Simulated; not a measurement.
This trial cell of Hf2SiO4 was written down by chemical analogy (P-3m1, No. 164). Its size is a guess.

Space group P-3m1 (No. 164). a = 3.250 Å, b = 3.250 Å, c = 9.400 Å, α = 90.00°, β = 90.00°, γ = 120.00°
| atom | site | symmetry | x | y | z |
| --- | --- | --- | --- | --- | --- |
| Hf | 2c | 3m. | 0.0000 | 0.0000 | 0.7600 |
| Si | 1a | -3m. | 0.0000 | 0.0000 | 0.0000 |
| O | 2d | 3m. | 0.3333 | 0.6667 | 0.6450 |
| O | 2d | 3m. | 0.6667 | 0.3333 | 0.8850 |

These are results of DFT PBE, scalar-relativistic, plane waves, PAW, not measurements. Cutoff 420 eV, Gaussian smearing, Γ-centred meshes. Cell and atoms relax first on a coarse mesh, the cell is then made exact in the group found at 0.06 to 0.08 Å, and last on a converged mesh; the steps can't lower the symmetry of their start. No spin polarisation.

A guess keeps its type if space group and coordination stay and the shape of the cell changes little (axis ratios within about 15 %, angles within 6°); the volume may change.

Problem. Does this structure survive the relaxation?

Solution. It doesn't keep its type. The symmetry stays P-3m1 (No. 164). The volume per atom grows by 70.2 %, from 12.3 to 20.9 Å³. The shortest distance goes from 2.17 Å (Hf–O and Si–O) to 2.10 Å (Hf–O). The ratio c/a of the conventional cell changes by a factor of 1.77. Counting neighbours within 15 % of an atom's shortest distance, the start has Hf 7, O 3/6, Si 8 and the end Hf 6, O 3, Si 6. In detail, at the end Hf is surrounded by 6 O at 2.10 Å and 6 Hf at 3.21 Å; Si has 6 Si at 3.21 Å (long against covalent radii, as for large ions); O on its first site has 3 Hf at 2.10 Å; 1 more site not described.

Space group P-3m1 (No. 164). a = 3.207 Å, b = 3.207 Å, c = 16.429 Å, α = 90.00°, β = 90.00°, γ = 120.00°
```json
{"atom": "Hf", "site": "2c", "symmetry": "3m.", "x": "0.0000", "y": "0.0000", "z": "0.6711"}
{"atom": "Si", "site": "1a", "symmetry": "-3m.", "x": "0.0000", "y": "0.0000", "z": "0.0000"}
{"atom": "O", "site": "2d", "symmetry": "3m.", "x": "0.3333", "y": "0.6667", "z": "0.6108"}
{"atom": "O", "site": "2d", "symmetry": "3m.", "x": "0.6667", "y": "0.3333", "z": "0.7314"}
```

The last run used a 12×12×2 mesh (in the run's order of axes) for its 7-atom cell and Gaussian smearing of 0.10 eV. Weakly bound directions are ill-defined at this level, which has no dispersion term. These runs have no spin–orbit coupling, which can matter for Hf. A later test with randomly moved atoms came back to the same energy, though modes that don't fit the test's cell weren't probed.

In counts of neighbours, a slash parts the counts of unlike sites.

Run times: 4 of the runs behind this (inputs of 7 atoms; 1 unconverged or failed) lasted 2.1 to 7.1 min of wall time each, on one thread of Intel Xeon at 2.5 GHz (Skylake/Cascade Lake). Launch command: `dft run input.yaml --threads 1 --pin off --max-ram 2560MiB --backend cpu --events-out ev --progress --plain --runs-dir out`. The hosts were shared, so the times are rough. The program was a development build.
